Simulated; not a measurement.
# Sr2Bi: the cost of one run

Method: DFT PBEsol, scalar-relativistic, plane waves, PAW.

## (1) The system as given

It takes space group I4/mmm (No. 139, tetragonal). The conventional cell has a = 5.010 Å, b = 5.010 Å, c = 17.680 Å, α = 90.00°, β = 90.00°, γ = 90.00°. Around Sr (site symmetry mmm) lie 4 Bi at 3.50 Å and 8 Sr at 3.54 to 3.93 Å. Sr (site symmetry 4mm) has 5 Bi at 3.38 to 3.59 Å as nearest neighbours. Bi (site symmetry 4mm) has 9 Sr at 3.38 to 3.59 Å as nearest neighbours.

Coordinates:

```cif
data_structure
_symmetry_space_group_name_H-M 'I4/mmm'
_symmetry_Int_Tables_number 139
_cell_length_a 5.0100
_cell_length_b 5.0100
_cell_length_c 17.6800
_cell_angle_alpha 90.000
_cell_angle_beta 90.000
_cell_angle_gamma 90.000
_cell_volume 443.77
loop_
_atom_site_label
_atom_site_type_symbol
_atom_site_symmetry_multiplicity
_atom_site_Wyckoff_symbol
_atom_site_fract_x
_atom_site_fract_y
_atom_site_fract_z
_atom_site_occupancy
Sr1 Sr 4 c 0.00000 0.50000 0.00000 1
Sr2 Sr 4 e 0.00000 0.00000 0.32900 1
Bi1 Bi 4 e 0.00000 0.00000 0.13800 1
```

Source of the structure: the Crystallography Open Database.

(A quick probe on a coarse mesh, which set the mesh and smearing, is not shown.)

## (3) Full relaxation

input.yaml

```yaml
crystal:
  lattice:
    - [-2.505, 2.505, 8.84]
    - [2.505, -2.505, 8.84]
    - [2.505, 2.505, -8.84]
  atoms:
    - { symbol: Sr, position: [0.5, 0.0, 0.5] }
    - { symbol: Sr, position: [0.0, 0.5, 0.5] }
    - { symbol: Sr, position: [0.329, 0.329, 0.0] }
    - { symbol: Sr, position: [0.671, 0.671, 0.0] }
    - { symbol: Bi, position: [0.138, 0.138, 0.0] }
    - { symbol: Bi, position: [0.862, 0.862, 0.0] }
basis:
  ecutwfc: 420
kpoints:
  mp_grid: { grid: [10, 10, 10] }
hamiltonian:
  xc: pbesol
scf:
  occupations: { method: gaussian, width: 0.1 }
output:
  forces: true
  stress: true
  eigenvalues: true
relax:
  adjacent_minimum: "off"
  f_tol: 0.005
  max_steps: 80
  cell: { stress_tol: 0.05 }
```

What time and memory should one allow on 1 thread of an x86-64 CPU, shared host?

About 3 min, with a peak of 0.97 GiB.
